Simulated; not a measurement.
# Ag3PO4: 17O NMR of the central transition

Cell: a refined structure from the COD whose atoms were relaxed with PBE, the cell held.

```
Ag P O
1.0
     6.02600    0.00000    0.00000
     0.00000    6.02600    0.00000
     0.00000    0.00000    6.02600
Ag P O
6 2 8
Direct
  0.25000 0.00000 0.50000
  0.50000 0.25000 0.00000
  0.75000 0.00000 0.50000
  0.50000 0.75000 0.00000
  0.00000 0.50000 0.25000
  0.00000 0.50000 0.75000
  0.00000 0.00000 0.00000
  0.50000 0.50000 0.50000
  0.14979 0.14979 0.14979
  0.64979 0.35021 0.35021
  0.85021 0.85021 0.14979
  0.35021 0.64979 0.35021
  0.14979 0.85021 0.85021
  0.64979 0.64979 0.64979
  0.85021 0.14979 0.85021
  0.35021 0.35021 0.64979
```

Sites (sets of like atoms) are named by element and the number of their first atom in this list.

Level of theory: DFT, r2SCAN, plane waves and PAW, scalar-relativistic, 500 eV cutoff, Γ-centred 4×4×4 k-points, Fermi–Dirac smearing 0.02 eV.

17O has I = 5/2 and Q = -25.58 mb (Pyykkö 2018); at 23.5 T its Larmor frequency is ν₀ = 135.7 MHz. Only the quadrupole interaction is simulated: positions count from each site's isotropic chemical shift, and J coupling is left out, as are shift anisotropy and dipolar coupling, which fast spinning averages.

Q: Simulate the second-order pattern (fast magic-angle spinning, Gaussian broadening 0.1 kHz) of site O (1 P at 1.56 Å; also 6 Ag at 2.37–3.33 Å).

A: The calculation gives C_Q = -5.21 MHz and η = 0.00, so ν_Q = 0.781 MHz and the centre of gravity lies at -8.83 ppm (-1.20 kHz).

offset (kHz), height and a bar:
```
   -3.100          0 
   -2.978          4 #
   -2.855          6 ##
   -2.733          6 ##
   -2.611          6 ##
   -2.488          6 ##
   -2.366          7 ##
   -2.244          7 ##
   -2.121          7 ##
   -1.999         10 ###
   -1.877         76 #######################
   -1.754         74 ######################
   -1.632         53 ################
   -1.510         47 ##############
   -1.388         44 #############
   -1.265         43 #############
   -1.143         43 #############
   -1.021         44 #############
   -0.898         47 ##############
   -0.776         53 ################
   -0.654         64 ###################
   -0.531        100 ##############################
   -0.409         83 #########################
   -0.287          1
```

An axis of threefold or higher order runs through O, so V_zz lies along it and η is zero.

The largest force is 0.6 eV/Å, so the atoms aren't at the calculated equilibrium and relaxing them would move these values.

The run behind this (16 atoms in its input) took 63 s on one thread of Arm Neoverse V1. The command was `dft run input.yaml --threads 1 --pin off --max-ram 2560MiB --backend cpu --events-out ev --progress --plain --runs-dir out`. The host was shared, and the program was a development build.
